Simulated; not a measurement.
## How much does O in Al(111), 2x2 scatter?

How strong a scatterer is O in Al(111), 2x2, and does relaxation matter?

Program: an electronic-structure code. Level of theory: plane-wave DFT, PBE, PAW files; ballistic transport by layer matching (Landauer), zero bias; PAW set soft_1, in the first sound run; inputs show where later runs differ. Results are calculated unless marked as measured.

## (1) Set-up

The cell holds 45 atoms: 44 Al and 1 O. Its edges and angles: a = 5.725 Å, b = 5.725 Å, c = 25.761 Å, α = 86.8°, β = 93.2°, γ = 120.0°. It derives from Al. Regions: lead, 24 atoms (24 Al); scattering region, 21 atoms (20 Al and 1 O). The structure is stacked along c, and the current runs across the ab planes.

## (2) Transmission at ideal sites

The defect sits in one plane of the supercell, all atoms on ideal sites; the layers about the cell's end are the lead. The mesh across the current, 12×12, is finer than the density's, because channels open and close sharply across the zone. Energies from -0.1 to 0.1 eV in steps of 0.05 eV are too few for the program's thermal sum, so it prints no conductance; for a metal the transmission near the Fermi level serves, at a fraction of the cost.

File input.yaml:

```yaml
crystal:
  lattice:
    - [5.7246940741, 0.0, 0.0]
    - [-2.862347037, 4.957730497, 0.0]
    - [-1.4311735185, 0.8262884162, 25.7080622609]
  atoms:
    - { symbol: Al, position: [0.0075757576, 0.9924242424, 0.0454545455] }
    - { symbol: Al, position: [0.0075757576, 0.4924242424, 0.0454545455] }
    - { symbol: Al, position: [0.5075757576, 0.9924242424, 0.0454545455] }
    - { symbol: Al, position: [0.5075757576, 0.4924242424, 0.0454545455] }
    - { symbol: Al, position: [0.1893939394, 0.3106060606, 0.1363636364] }
    - { symbol: Al, position: [0.1893939394, 0.8106060606, 0.1363636364] }
    - { symbol: Al, position: [0.6893939394, 0.3106060606, 0.1363636364] }
    - { symbol: Al, position: [0.6893939394, 0.8106060606, 0.1363636364] }
    - { symbol: Al, position: [0.3712121212, 0.1287878788, 0.2272727273] }
    - { symbol: Al, position: [0.3712121212, 0.6287878788, 0.2272727273] }
    - { symbol: Al, position: [0.8712121212, 0.1287878788, 0.2272727273] }
    - { symbol: Al, position: [0.8712121212, 0.6287878788, 0.2272727273] }
    - { symbol: Al, position: [0.053030303, 0.946969697, 0.3181818182] }
    - { symbol: Al, position: [0.053030303, 0.446969697, 0.3181818182] }
    - { symbol: Al, position: [0.553030303, 0.946969697, 0.3181818182] }
    - { symbol: Al, position: [0.553030303, 0.446969697, 0.3181818182] }
    - { symbol: Al, position: [0.2348484848, 0.2651515152, 0.4090909091] }
    - { symbol: Al, position: [0.2348484848, 0.7651515152, 0.4090909091] }
    - { symbol: Al, position: [0.7348484848, 0.2651515152, 0.4090909091] }
    - { symbol: Al, position: [0.7348484848, 0.7651515152, 0.4090909091] }
    - { symbol: Al, position: [0.4166666667, 0.0833333333, 0.5] }
    - { symbol: Al, position: [0.4166666667, 0.5833333333, 0.5] }
    - { symbol: Al, position: [0.9166666667, 0.0833333333, 0.5] }
    - { symbol: Al, position: [0.9166666667, 0.5833333333, 0.5] }
    - { symbol: Al, position: [0.0984848485, 0.9015151515, 0.5909090909] }
    - { symbol: Al, position: [0.0984848485, 0.4015151515, 0.5909090909] }
    - { symbol: Al, position: [0.5984848485, 0.9015151515, 0.5909090909] }
    - { symbol: Al, position: [0.5984848485, 0.4015151515, 0.5909090909] }
    - { symbol: Al, position: [0.2803030303, 0.2196969697, 0.6818181818] }
    - { symbol: Al, position: [0.2803030303, 0.7196969697, 0.6818181818] }
    - { symbol: Al, position: [0.7803030303, 0.2196969697, 0.6818181818] }
    - { symbol: Al, position: [0.7803030303, 0.7196969697, 0.6818181818] }
    - { symbol: O, position: [0.2575757576, 0.2424242424, 0.5454545455] }
    - { symbol: Al, position: [0.4621212121, 0.0378787879, 0.7727272727] }
    - { symbol: Al, position: [0.4621212121, 0.5378787879, 0.7727272727] }
    - { symbol: Al, position: [0.9621212121, 0.0378787879, 0.7727272727] }
    - { symbol: Al, position: [0.9621212121, 0.5378787879, 0.7727272727] }
    - { symbol: Al, position: [0.1439393939, 0.8560606061, 0.8636363636] }
    - { symbol: Al, position: [0.1439393939, 0.3560606061, 0.8636363636] }
    - { symbol: Al, position: [0.6439393939, 0.8560606061, 0.8636363636] }
    - { symbol: Al, position: [0.6439393939, 0.3560606061, 0.8636363636] }
    - { symbol: Al, position: [0.3257575758, 0.1742424242, 0.9545454545] }
    - { symbol: Al, position: [0.3257575758, 0.6742424242, 0.9545454545] }
    - { symbol: Al, position: [0.8257575758, 0.1742424242, 0.9545454545] }
    - { symbol: Al, position: [0.8257575758, 0.6742424242, 0.9545454545] }
kpoints:
  mp_grid: { grid: [5, 5, 1] }
hamiltonian:
  xc: pbe
  pseudopotentials: { kind: paw, paw: { folder: soft_1 } }
scf:
  occupations: { method: fermi_dirac, width: 0.1 }
output:
  transmission: { leads: [[0, 4]], kmesh: [12, 12], e_range: [-0.1, 0.1], de: 0.05 }
  write_potential: true
  write_density: true
  volumetric_format: npy
  elf: true
```

The run is started by

```console
dft run input.yaml --threads 4 --pin off --max-ram 15360MiB --backend cpu --events-out ev --progress --plain --runs-dir out
```

Numbers of over 12 decimals in the logs are rounded to 6 here.

What it wrote:

```text
Engine: dft, aarch64-unknown-linux-gnu
Pseudopotentials: kind: paw
Pseudopotential: Al, paw, valence charge 3, recommended cutoff 420 eV (normal), soft_1/Al.paw
Pseudopotential: O, paw, valence charge 6, recommended cutoff 420 eV (normal), soft_1/O.paw
Functional definition: PBE
  parameter kappa = 0.804
  parameter beta = 0.066725
  exchange = pbe_x(kappa = kappa, mu = beta*pi^2/3)
  correlation = pbe_c(beta = beta)
Crystal: 45 atoms, lattice volume = 729.633 Å³
Basis set: ecut = 420 eV, 14337 PW (Γ)
Bands: 114, of which v1, the nominal top of the filled ones, is band 69 counted from 1 (68 counted from 0)
Symmetry: 4 space group operations
Space group: C2/m (ITA 12), of the structure as read, at distance tolerance 9.0e-5 Å
k-points: 9 of 25
Non-local potential: Al, projectors of the file, l = 0: 2, l = 1: 2, l = 2: 1
Non-local potential: O, projectors of the file, l = 0: 2, l = 1: 2, l = 2: 1
PAW form: soft (Blöchl's): semilocal exchange-correlation on the pseudo side does not see the compensation charge
PAW one-centre angular grid: Al, 110 points (default); XC on 64 Gauss nodes
PAW one-centre angular grid: O, 110 points (default); XC on 64 Gauss nodes
Initial density: superposition of atomic densities (chi_scale 0.1, normalization cell, long waves of neutral atoms (reshape's long-wave potential 4.29 eV rms, cloud 1.87 Å wide))
Initial wavefunctions: pseudopotential atomic-orbital guess
Functional: x = pbe(κ = 0.804, μ = 0.219515), c = pbe(β = 0.066725)
SCF iter   1: F=—  HF=-24222.652968 eV  |F-HF|=—  |Δ(HF+E_count)|=         —  Δρ=5.06e-2  dr2=3.48e1  ethr=3.10e-3  ⟨swp⟩=6.8  Hψ=4864  notcnv=0  defer=12
preconditioner: auto → Kerker (q_TF=auto, 2.067 Å⁻¹)  [metal: Δε(μ)=0.007 eV  Ē_g=6.782 eV  σ=0.100 eV  W_gap=0.02  n_scr=96 (ndim 8)  ℏωp=16.0 eV  f_vac=0.000  D(μ)=21.30/eV (n_scr^D=148)]
SCF iter   2: F=—  HF=-24219.002238 eV  |F-HF|=—  |Δ(HF+E_count)|=    3.65e0  Δρ=2.34e-2  dr2=9.91e0  ethr=3.10e-3  ⟨swp⟩=2.9  Hψ=2193  notcnv=0  defer=83
SCF iter   3: F=—  HF=-24216.877749 eV  |F-HF|=—  |Δ(HF+E_count)|=    2.12e0  Δρ=5.76e-3  dr2=9.30e-1  ethr=3.10e-3  ⟨swp⟩=2.6  Hψ=1784  notcnv=0  defer=85
SCF iter   4: F=—  HF=-24216.702618 eV  |F-HF|=—  |Δ(HF+E_count)|=   1.75e-1  Δρ=1.71e-3  dr2=5.74e-2  ethr=6.74e-4  ⟨swp⟩=2.2  Hψ=1314  notcnv=0  defer=95
SCF iter   5: F=—  HF=-24216.694556 eV  |F-HF|=—  |Δ(HF+E_count)|=   8.06e-3  Δρ=3.89e-4  dr2=2.68e-3  ethr=4.16e-5  ⟨swp⟩=2.0  Hψ=1532  notcnv=0  defer=95
SCF iter   6: F=—  HF=-24216.694250 eV  |F-HF|=—  |Δ(HF+E_count)|=   3.06e-4  Δρ=7.12e-5  dr2=9.76e-5  ethr=1.95e-6  ⟨swp⟩=2.1  Hψ=1328  notcnv=0  defer=95
SCF iter   7: F=—  HF=-24216.694241 eV  |F-HF|=—  |Δ(HF+E_count)|=   9.44e-6  Δρ=1.61e-5  dr2=2.55e-6  ethr=7.07e-8  ⟨swp⟩=2.2  Hψ=1622  notcnv=0  defer=95
SCF iter   8: F=-24216.694240 eV  HF=-24216.694240 eV  |F-HF|=5.70e-8  |Δ(HF+E_count)|=   4.40e-7  Δρ=2.27e-6  dr2=7.32e-8  ethr=7.25e-11  ⟨swp⟩=13.2  Hψ=5438  notcnv=0
SCF 1 converged in 8 iterations: F = -24216.694240 eV  dr2 = 7.32e-8
  greatest PAW one-centre occupation: 0.878 electrons in one spin orbital (limit 2), on the O atom at site 32 (counted from 0), in its partial waves of l = 0
transmission: 142 of 1376 steps passed
transmission: 278 of 1376 steps passed
[...]
transmission: 1376 of 1376 steps passed
SCF converged after 8 iterations
Free energy (F): -24216.694240 eV
Harris-Foulkes:  -24216.694240 eV  (|F-HF|=5.70e-8)
Internal energy: -24216.024387 eV  (E = F + TS)
E sigma→0 (E₀):  -24216.359313 eV
Entropy (-TS):   -0.669853 eV (-14.886 meV/atom)
Fermi energy:    8.094500 eV
--- Per-component energies (eV) ---
  E_band       = 446.050645
  E_kinetic    = 1166.330047
  E_local      = -526.440186  (includes V_loc(G=0)·N_el)
  E_nonlocal   = 491.189570
  E_hartree    = 444.479893
  E_xc         = -1731.288584
  E_vxc        = -1376.926189  (∫ρ·V_xc dr)
  E_paw        = -20816.328452  (= ΣΔE_a)
  E_vpaw       = -197.053573  (= ΣTr[D̂ρ^β])
  E_aug_tail   = 0.000675  (compensation charges beyond the density's cutoff)
  E_ewald      = -3243.967349
  E_smearing   = -0.669853  (= −TS)
  E_closure    = -0.000000  (closes the sum)
  Σ components = -24216.694240   (vs F -24216.694240, Δ=0.00e0)
--- Band table (eV; the first three rows and the last of 9) ---
  k-point 0: bands = [... 65 lower, 6.7664, 6.7897, 6.8385, 7.0298, 7.2323, 7.2588, 7.5328, 7.6723, ... 41 higher]
  k-point 1: bands = [... 65 lower, 7.0409, 7.1285, 7.2296, 7.4534, 7.5128, 7.7078, 7.7813, 7.8861, ... 41 higher]
  k-point 2: bands = [... 65 lower, 8.1153, 8.1592, 8.2154, 8.2655, 8.3226, 8.3404, 8.3875, 8.4578, ... 41 higher]
  k-point 8: bands = [... 65 lower, 8.1089, 8.1467, 8.1979, 8.2594, 8.2818, 8.3614, 8.4809, 8.5481, ... 41 higher]
--- Transmission ---
  basis      : 253 plane waves across, 32 finite elements along
  points     : 43, standing for a mesh of 12 x 12
  energies   : 5 from -0.100000 to 0.100000 eV about the Fermi level, 0.050000 eV apart; the leads are filled to 0.000000 eV, and channels, transmission and decay are at 0.000000 eV
  crystal 0  : Al4, at the sites [0, 4], period 2.3371 Å, over 25.71 Å; its Hamiltonian steps by up to 11.6 meV
    offset         : up to 0.0000 Å between an atom of the period and one for which it stands
    channels       : 5.590278e0 a spin
    conductance    : none, the energies end too early or step too widely for 300 K: set another output.transmission.e_range or a lower de, or, where they end at an eighth of basis.ecutwfc, a higher one
  junction   : crystal 0 to crystal 0, 1.64 to 25.01 Å
    transmission   : 4.005095e0 a spin
    conductance    : none, the energies end too early or step too widely for 300 K: set another output.transmission.e_range or a lower de, or, where they end at an eighth of basis.ecutwfc, a higher one
```

Elapsed: 5.7 min, on 4 threads of Arm Neoverse V1, shared host; peak memory 2.2 GiB; 21 min of CPU time.

The column dr2 measures how far the density is from self-consistency, as an energy; F and HF (Harris–Foulkes) agree once it is small.

This step gave:

| Quantity | Value |
| --- | --- |
| free energy | -24216.6942 eV |
| energy at zero smearing | -24216.3593 eV |
| Fermi energy | 8.095 eV |
| cell area | 28.38 Å² |
| transmission per spin nearest the Fermi level | 4.005 |
| open channels per spin nearest the Fermi level | 5.590 |
| step of the lead's potential | 11.6 meV |

Per spin. Table of transmission, zone mean by energy, zero at the Fermi level:

```tsv
energy (eV)	transmission, zone mean
-0.1000	4.06
-0.0500	4.10
0.0000	4.01
0.0500	4.02
0.1000	4.16
```

Per spin. The open channels, zone mean, lead by energy, zero at the Fermi level:

```tsv
energy (eV)	open channels, zone mean, lead
-0.1000	5.51
-0.0500	5.59
0.0000	5.59
0.0500	5.51
0.1000	5.67
```

Transmission over k1 and k2. At 0.0000 eV from the Fermi level.

Ten even steps from '_' (2.21) to '@' (5.40):
```
--##******==##--__::::__
==**--@@@@@@--**==::__::
::**@@::@@@@::@@**::::::
==**@@@@@@--@@@@@@**==__
--==@@@@--%%%%--@@@@**--
::##--::@@%%%%%%@@::--##
----**@@@@--%%%%--@@@@==
==__==**@@@@@@--@@@@@@**
::::::::**@@::@@@@::@@**
==::__::==**--@@@@@@--**
--__::::__--##==******##
::--==::==--::--==::==--
```
Columns: k1 (b1) from -0.5 to 0.417; rows upwards: k2 (b2) from -0.5 to 0.417.

Open channels over k1 and k2. At 0.0000 eV from the Fermi level.

Ten even steps from '0' (3.00) to '9' (7.00):
```
577997750220
572999275202
299599599222
599995999950
579959959975
272599999527
557995995997
505999959999
222299599599
520257299927
502205779977
255255255255
```
Columns: k1 (b1) from -0.5 to 0.417; rows upwards: k2 (b2) from -0.5 to 0.417.

Valence density in the ca plane at fractional y = 0.242, with atoms of Al and O within 0.2 Å of it. It is the smooth field of the valence electrons, not physical close to the nuclei.

Values in e/Å³, 8 rows by 16 columns, each cell a mean:
```
0.2 0.2 0.2 0.2 0.2 0.2 0.2 0.2 0.2 0.2 0.2 0.2 0.2 0.2 0.2 0.2
0.2 0.2 0.2 0.2 0.2 0.1 0.2 0.2 0.1 0.2 0.2 0.2 0.1 0.2 0.2 0.1
0.2 0.1 0.2 0.2 0.2 0.1 0.2 0.2 0.2 0.2 0.2 0.2 0.2 0.2 0.2 0.2
0.2 0.2 0.2 0.2 0.2 0.2 0.2 0.2 0.2 0.2 0.2 0.2 0.2 0.2 0.2 0.2
0.2 0.2 0.2 0.2 0.2 0.2 0.2 0.2 0.5 0.4 0.2 0.2 0.2 0.2 0.2 0.2
0.2 0.2 0.2 0.2 0.2 0.1 0.2 0.3 4.1 1.6 0.2 0.2 0.1 0.2 0.2 0.1
0.2 0.1 0.2 0.2 0.2 0.1 0.2 0.2 2.4 0.9 0.2 0.2 0.2 0.2 0.2 0.2
0.2 0.2 0.2 0.2 0.2 0.2 0.2 0.2 0.3 0.2 0.2 0.2 0.2 0.2 0.2 0.2
```
Columns run along c (16.0 Å, from fractional 0.21 to 0.83 of the cell), rows up along a (5.7 Å). Atoms in or near the plane, at fractional coordinates: Al at (0.41, 0.23), Al at (0.41, 0.73), Al at (0.68, 0.28), Al at (0.68, 0.78), O at (0.55, 0.26).

ELF in the ca plane at fractional y = 0.242, with atoms of Al and O within 0.2 Å of it. It is the smooth field of the valence electrons, not physical close to the nuclei.

Values, 8 rows by 16 columns, each cell a mean:
```
0.24 0.57 0.62 0.50 0.49 0.57 0.54 0.60 0.47 0.56 0.61 0.53 0.40 0.53 0.59 0.41
0.54 0.42 0.51 0.57 0.43 0.23 0.57 0.54 0.33 0.42 0.54 0.40 0.17 0.57 0.57 0.32
0.57 0.31 0.45 0.58 0.40 0.21 0.57 0.57 0.40 0.52 0.59 0.52 0.38 0.51 0.60 0.51
0.51 0.48 0.57 0.53 0.51 0.55 0.55 0.55 0.40 0.44 0.56 0.51 0.58 0.43 0.58 0.60
0.24 0.57 0.62 0.50 0.49 0.56 0.58 0.36 0.45 0.36 0.51 0.56 0.39 0.53 0.59 0.41
0.55 0.42 0.52 0.57 0.43 0.23 0.66 0.34 0.67 0.58 0.44 0.47 0.15 0.58 0.57 0.32
0.57 0.31 0.46 0.58 0.40 0.22 0.66 0.34 0.70 0.52 0.49 0.56 0.37 0.52 0.60 0.51
0.52 0.48 0.57 0.53 0.51 0.54 0.58 0.37 0.31 0.31 0.53 0.52 0.58 0.43 0.58 0.60
```
Columns run along c (16.0 Å, from fractional 0.21 to 0.83 of the cell), rows up along a (5.7 Å). Atoms in or near the plane, at fractional coordinates: Al at (0.41, 0.23), Al at (0.41, 0.73), Al at (0.68, 0.28), Al at (0.68, 0.78), O at (0.55, 0.26).

Electrostatic potential energy in the ca plane at fractional y = 0.242, with atoms of Al and O within 0.2 Å of it. With pseudopotentials it is smooth inside the atoms' cores, unlike the true potential.

Ten even steps from '0' (-10 eV) to '9' (10 eV), each cell a mean:
```
01027875578998788873115786324787523589877899
00037876678874246886557898767884032168988999
21368988889731312788889999989972398148999999
77789998899616960699999999999972386158988999
98999999999615851688889999878884111378877898
87789998889731114887557887545787645789766788
42368987788875458874115775202689888899755788
00037876578998889973004775102688766789866788
01037876578987668875235666435786211378888899
00158987788852114887664103678873275158998999
54689998899613741788871000688972498148998999
88899999998517961688871001678873153168988899
88899998899613522787665114656886312589876788
65689988789852126885335776313788777899755688
10158876678987778873004775102689878899766788
```
Columns run along c (16.0 Å, from fractional 0.21 to 0.83 of the cell; values clipped at the 3rd and 97th percentile), rows up along a (5.7 Å). Atoms in or near the plane, at fractional coordinates: Al at (0.41, 0.23), Al at (0.41, 0.73), Al at (0.68, 0.28), Al at (0.68, 0.78), O at (0.55, 0.26).

Over the solved energies the transmission per spin lies between 4.01 and 4.16, out of 5.57 channels of the lead on average (up to 5.67).

## (3) Resistance at ideal sites

This step: plane-wave DFT, PBE, PAW files; ballistic transport by layer matching (Landauer), zero bias; area resistance of the defect plane and resistivity an atomic per cent; PAW set soft_1.

Numbers from this step:

```yaml
area_resistance: 0.2477 fΩ m²
t_over_the_leads_mean_channel_count: 0.7267
resistivity_per_at_scaled_from_this_dense_plane_with_the_factor_3_over_4_for_isotropic_scattering: 3.180 µΩ cm
```

Averaged over the energies near the Fermi level, 72.7 % of the channels pass, which makes 0.248 fΩ m².

By hand, with T and the leads' channels N averaged over the energies near the Fermi level: RA = A (h/2e²)(1/T − 1/N) = 28.38×10⁻²⁰ m² × 12 906 Ω × (1/4.042 − 1/5.562) = 0.248 fΩ m². Per atomic per cent: RA × A / V_atom × 0.01 × 3/4 = 3.18 µΩ cm, with the host's V_atom = 16.58 Å³.

(Continued in part 2 of 3.)

[Logs are printed without paths, hosts, clocks, repeated set-up lines and the standing remarks that a program may print on its own settings, such as how far it seeks lower states.]

[Hosts, paths, dates, database ids (printed as entryN), source tags and the programs' standing remarks are cut or masked in the printed files.]
